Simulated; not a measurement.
LiF (honeycomb monolayer) was relaxed with 4 functionals in a PAW code, cell and atoms free, the symmetry of the start kept (meshes: PBE 12×12×1, r2SCAN 12×12×1, PBEsol 12×12×1, LDA 12×12×1). These are computed values for a spin-unpolarised cell that may be hypothetical; none is a measurement.

The PBEsol result:
```
Li F
1.0
     3.09699    0.00000    0.00000
    -1.54850    2.68208    0.00000
     0.00000    0.00000   24.60000
Li F
1 1
Cartesian
  0.0000 1.7881 8.2000
  1.5485 0.8940 8.2000
```
Periodic in the plane only; c spans the vacuum.

In-plane lattice: a = 3.097 Å, b = 3.097 Å, γ = 120.0°; thickness between the outer nuclei 0.00 Å. Li is surrounded by 3 F at 1.79 Å; F is surrounded by 3 Li at 1.79 Å.

(1) Order the functionals by the relaxed area, smallest first.
A. PBE
B. PBEsol
C. LDA
D. r2SCAN

(2) What lattice does PBE give?

(3) What lattice does r2SCAN give?

(4) Held at the r2SCAN cell, what mean stress do LDA and PBE find, and does its sign point to their own minimum?

Answers

(1) C (3.98 Å²/atom), D (4.12 Å²/atom), B (4.15 Å²/atom), A (4.21 Å²/atom).

(2) a = 3.118 Å; the area differs by +1.4 % from PBEsol's. Li has 3 F at 1.80 Å; F has 3 Li at 1.80 Å.

(3) a = 3.086 Å; the area differs by -0.7 % from PBEsol's. Around Li lie 3 F at 1.78 Å; around F lie 3 Li at 1.78 Å.

(4) Yes. LDA -0.99 N/m, and its relaxed area is -3.5 % from r2SCAN's; PBE +0.63 N/m, and its relaxed area is +2.1 % from r2SCAN's. Compression counts positive, so a positive stress asks for a larger cell.

Timing: 6 timed runs behind this (inputs of 2 atoms) needed 1.8 to 20 s of wall time each (median 8 s), on 2 threads of AMD EPYC 7R13 (Zen 3), plus one NVIDIA H100 GPU for 4 of the runs. Of these: LDA single point, 1.8 s on 2 threads; PBE relaxation, 20 s on one NVIDIA H100 GPU, with 2 threads. This isn't a like-for-like benchmark. The hosts were shared, so the times are rough. The program was a development build.
